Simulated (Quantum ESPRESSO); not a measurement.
Crystal: TiSe.

```xyz
4
Lattice="4.3840 0.0000 0.0000 -2.1920 3.7967 0.0000 0.0000 0.0000 7.1800" Properties=species:S:1:pos:R:3 pbc="T T T"
Ti    2.1920    1.2656    0.0000
Ti    0.0000    2.5311    3.5900
Se    2.1920    1.2656    4.4890
Se    0.0000    2.5311    0.8989
```

The cell comes from a database or a generator and needn't be the stable form of this composition.

Base run:

| Property | Result |
| --- | --- |
| Program | Quantum ESPRESSO 7.5 |
| Functional | RPBE |
| Potentials or basis | SPMS 1.0 PBE |
| Cutoff | 952 eV |
| Density cutoff | 3810 eV |
| k mesh | 5 × 5 × 3 |
| Occupations | gaussian, width 0.05 eV |
| Spin | collinear spin, antiferromagnetic start |
| Starting moments | [2.0, -2.0, 0.0, 0.0] μB |
| Hubbard terms | Ti d U = 6 eV |

Its results: band gap on the k mesh 2.87 eV, indirect (least direct gap 3.13 eV); pressure 4.4 GPa; net moment 0.00 μB per cell; site moments Ti +1.66, -1.66; Se +0.02, -0.02 μB; largest force 0.068 eV/Å.

After a change of settings the same cell gave: band gap on the k mesh 2.82 eV, indirect (least direct gap 3.08 eV); pressure 3.9 GPa; net moment 0.00 μB per cell; site moments Ti +1.66, -1.66; Se +0.02, -0.02 μB; largest force 0.068 eV/Å. Which change was it?
A. functional from RPBE to revPBE
B. functional from RPBE to PW91
C. functional from RPBE to PBEsol
D. functional from RPBE to LDA

A.

Caveats: the potentials were made for another functional, which shifts forces and pressure; an odd mesh through Γ misses points on the zone boundary, where band edges often lie.

Runs at the PBE level aren't shown here.

Wall time of the runs with 4 atoms in the input: RPBE+U single point, 3 min; PW91+U single point, 3.1 min; PBEsol+U single point, 3.1 min; revPBE+U single point, 3.2 min; LDA+U single point, 3.3 min. They ran on 2 MPI ranks of Arm Neoverse N1. This isn't a like-for-like benchmark. The hosts were shared with other jobs.
